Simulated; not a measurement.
Method: DFT PBE, scalar-relativistic, plane waves, PAW. Settings: cutoff 420 eV, Γ-centred meshes spaced at most about 0.3 Å⁻¹, and about 0.25 Å⁻¹ or finer for metals (2π included), Gaussian smearing. No spin polarisation.

All energies are static (0 K, no zero-point motion).

Compare these two cells of ZrMo2C3, each relaxed at this level.

1. Space group R3m (No. 160), trigonal, a = 3.090 Å, c = 24.347 Å. Around Zr lie 6 C at 2.28–2.30 Å, 6 Zr at 3.09 Å and 6 Mo at 3.18–3.23 Å; Mo on its first site is surrounded by 6 C at 2.18–2.24 Å, 1 Mo at 2.79 Å, 6 Mo at 3.09 Å and 3 Zr at 3.23 Å; Mo on its second site is surrounded by 3 C at 2.16 Å, 3 C at 2.29 Å, 1 Mo at 2.79 Å, 6 Mo at 3.09 Å and 3 Zr at 3.18 Å; C on its first site is surrounded by 3 Mo at 2.18 Å, 3 Zr at 2.30 Å and 1 C at 2.60 Å; around C on its second site lie 3 Mo at 2.16 Å and 3 Zr at 2.28 Å; 1 more site not described.

2. Space group I4/mmm (No. 139), tetragonal, a = 3.172 Å, c = 13.332 Å. Zr has 6 C at 2.24–2.29 Å, 8 Mo at 3.15 Å and 4 Zr at 3.17 Å; around Mo lie 6 C at 2.17–2.24 Å and 4 Zr at 3.15 Å; around C on a site of symmetry 4mm lie 5 Mo at 2.17–2.24 Å and 1 Zr at 2.29 Å; C on a site of symmetry 4/mmm is surrounded by 2 Mo at 2.21 Å and 4 Zr at 2.24 Å.

Question: Which would you expect to be lower, and how large is the difference?

Answer: Cell 1 is lower, by 140 meV/atom. Cell 1 has space group R3m (No. 160), 11.2 Å³/atom and no gap on its mesh; cell 2 has Zr and Mo ordered on rock salt sites, space group I4/mmm (No. 139), 11.2 Å³/atom and no gap. Both come from invented guesses.

Cells relaxed within their symmetry can be saddle points.
